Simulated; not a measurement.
All cells: G0W0@PBE, full frequency by contour deformation, hard PAW set made for 700 eV, band sums completed; response cutoff 200 eV, empty bands to 110 eV before completion, primitive cells on a 4×4×4 mesh, no spin-orbit coupling. Band edges are those of the mesh. The build that completes the sums treats q → 0 its own way. The mesh is coarse, the sums aren't at the basis limit and many cells are compressed or hypothetical, so the values aren't those of the ambient crystals.

Question: Order these cells by the G0W0 gap between the Kohn-Sham band edges, smallest first.
A.
```
CELL_PARAMETERS angstrom
0.00000 2.04200 2.04200
2.04200 0.00000 2.04200
2.04200 2.04200 0.00000
ATOMIC_POSITIONS crystal
Li 0.00000 0.00000 0.00000
H 0.50000 0.50000 0.50000
```
B.
```xyz
3
Lattice="0.0000 2.1954 2.1954 2.1954 0.0000 2.1954 2.1954 2.1954 0.0000" Properties=species:S:1:pos:R:3 pbc="T T T"
Si    0.0000    0.0000    0.0000
O     1.0977    1.0977    1.0977
O     3.2931    3.2931    3.2931
```
C.
```cif
data_structure
_symmetry_space_group_name_H-M 'P 1'
_symmetry_Int_Tables_number 1
_cell_length_a 4.8267
_cell_length_b 4.8267
_cell_length_c 4.8267
_cell_angle_alpha 32.509
_cell_angle_beta 32.509
_cell_angle_gamma 32.509
_cell_volume 28.88
loop_
_atom_site_label
_atom_site_type_symbol
_atom_site_fract_x
_atom_site_fract_y
_atom_site_fract_z
_atom_site_occupancy
Al1 Al 0.00000 0.00000 0.00000 1
Li1 Li 0.50000 0.50000 0.50000 1
O1 O 0.25000 0.25000 0.25000 1
O2 O 0.75000 0.75000 0.75000 1
```

Answer: B (4.48 eV), A (4.86 eV), C (9.83 eV).

This ran on a trial build of the method. Model cells at fixed atoms, which needn't be the relaxed known crystals.
